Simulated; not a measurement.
CsH (rocksalt), relaxed with r2SCAN: space group Fm-3m (No. 225), cubic; a = 6.379 Å in the conventional setting, 32.44 Å³ an atom. Cs is surrounded by 6 H at 3.19 Å; H is surrounded by 6 Cs at 3.19 Å. One-shot G0W0@PBE in a PAW code on a 4×4×4 mesh (contour deformation, no spin-orbit coupling), from a PBE gap of 2.330 eV over the mesh points (the G0W0 gap is direct on the mesh); the number N of bands summed and the screening cutoff rise together. No spin polarisation and no zero-point or thermal motion.

```tsv
N	cutoff (eV)	1000/N	G0W0 gap (eV)
110	80	9.091	4.091
249	140	4.016	4.191
```

Task: Lay a straight line in 1000/N through these rows.

Result: The slope is -0.0197 eV per unit of 1000/N and the intercept 4.270 eV.

Task: Predict the gap at N = 453 (210 eV).

Result: 4.270 + (-0.0197) × 2.208 = 4.227 eV; the run gives 4.229 eV, +0.002 eV from the line.

Task: With that run's result added, what limit do the last two rows suggest?

Result: Their slope is (4.229 − 4.191)/(2.208 − 4.016) = -0.0210, which meets 1/N = 0 at 4.28 eV, against 4.270 eV from the first line. The two lines nearly agree; the k mesh isn't extrapolated.

Spin-orbit coupling is left out.

Timing: 3 timed runs behind this (inputs of 2 atoms) needed 19 s to 5.1 min of wall time each, on 2 threads (processor not recorded). Launch command: `dft run input.yaml --threads 2 --pin off --max-ram 3686MiB --backend cpu --events-out ev --progress --plain --runs-dir out`. The program was a development build.
